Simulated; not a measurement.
Structure search for Sn2As3

Method: DFT PBE, scalar-relativistic, plane waves, PAW. All cells share a 420 eV cutoff and Γ-centred k meshes spaced at most about 0.3 Å⁻¹ (about 0.25 or finer for metals, 2π included). No spin polarisation.

Energies over the elements count from the elements' standard structures at the same level, with no fitted energy shifts. The references include grey tin.

These are static total energies at zero pressure. The comparison covers the computed candidates alone. In R-3m, P-3m1, P4mm, Amm2, P6/mmm and others an odd number of electrons in the primitive cell allows no gap without spin; a larger cell or a magnetic state could open one. The reference form of As is held partly by dispersion forces, which this level lacks.

Invented guesses were relaxed alike, and ends that match in structure were merged. ΔE counts from the first row. Coordination counts As atoms around Sn (those within 1.25 times the shortest such distance or 1.15 times the sum of covalent radii, 1.27 where that leaves under three; a plus sign parts nearer from farther groups; the shortest distance is added where it exceeds 1.18 times the sum of covalent radii; a slash parts the counts of unlike sites). The ends were matched against large subsets of the Crystallography Open Database and the Materials Project, so a missing match doesn't prove that a structure is unreported.

| # | reached from | type and space group | atoms | Å³/atom | coordination | ΔE (meV/atom) | gap on mesh (eV) | in databases |
| --- | --- | --- | --- | --- | --- | --- | --- | --- |
| 1 | tetradymite type (R-3m) | tetradymite, R-3m (No. 166) | 5 | 24.2 | Sn 6 | 0 | 0.00 | no match |
| 2 | Dy2O3 type (P-3m1) | P-3m1 (No. 164) | 5 | 25.5 | Sn 3+3 | 47 | 0.00 | no match |
| 3 | Cu3Te2 type (P4mm) | P4mm (No. 99) | 5 | 26.5 | Sn 5/4+4 | 185 | 0.00 | no match |
| 4 | random cell with space group Amm2 | Amm2 (No. 38) | 5 | 32.1 | Sn 2+2/6 | 204 | 0.00 | no match |
| 5 | random cell | P6/mmm (No. 191) | 5 | 29.2 | Sn 6 from 3.1 Å | 246 | 0.00 | no match |
| 6 | Mg3P2 type (Pn-3m) | Pn-3m (No. 224) | 10 | 29.0 | Sn 6 | 285 | 0.00 | no match |
| 7 | Zr3Ga2 type (P4/mbm) | P4/mbm (No. 127) | 10 | 23.2 | Sn 8 | 301 | 0.00 | no match |
| 8 | random cell | Pm-3m (No. 221) | 5 | 28.9 | Sn 6/12 from 3.7 Å | 719 | 0.00 | no match |

The lowest: Space group R-3m (No. 166), trigonal, a = 4.029 Å, c = 25.816 Å. Around Sn lie 6 As at 2.88–3.02 Å; As on a site of symmetry -3m has 6 Sn at 2.88 Å; around As on a site of symmetry 3m lie 3 As at 2.70 Å and 3 Sn at 3.02 Å. Its energy over the elements is +0.02 eV/atom. The formation energy is too near zero to say whether this cell lies below the elements. An observed structure of this formula, if there is one, may be missing.

```cif
data_structure
_symmetry_space_group_name_H-M 'P 1'
_symmetry_Int_Tables_number 1
_cell_length_a 8.9140
_cell_length_b 8.9140
_cell_length_c 8.9140
_cell_angle_alpha 26.123
_cell_angle_beta 26.123
_cell_angle_gamma 26.123
_cell_volume 120.98
loop_
_atom_site_label
_atom_site_type_symbol
_atom_site_fract_x
_atom_site_fract_y
_atom_site_fract_z
_atom_site_occupancy
Sn1 Sn 0.39882 0.39882 0.39882 1
Sn2 Sn 0.60118 0.60118 0.60118 1
As1 As 0.00000 0.00000 0.00000 1
As2 As 0.19315 0.19315 0.19315 1
As3 As 0.80685 0.80685 0.80685 1
```

The second: Space group P-3m1 (No. 164), trigonal, a = 3.897 Å, c = 9.686 Å. Around Sn lie 3 As at 2.86 Å and 3 As at 3.29 Å; As on a site of symmetry 3m has 3 As at 2.63 Å and 3 Sn at 3.29 Å; As on a site of symmetry -3m has 6 Sn at 2.86 Å. Counting As atoms around Sn, the first has Sn 6 and the second has Sn 3+3. Cells relaxed within their symmetry can be saddle points.

```
CELL_PARAMETERS angstrom
3.89732 0.00000 0.00000
-1.94866 3.37518 0.00000
0.00000 0.00000 9.68555
ATOMIC_POSITIONS crystal
Sn 0.66667 0.33333 0.81775
Sn 0.33333 0.66667 0.18225
As 0.66667 0.33333 0.42938
As 0.33333 0.66667 0.57062
As 0.00000 0.00000 0.00000
```

Some candidate types were left out of the draw beforehand, so a known form may be missing.
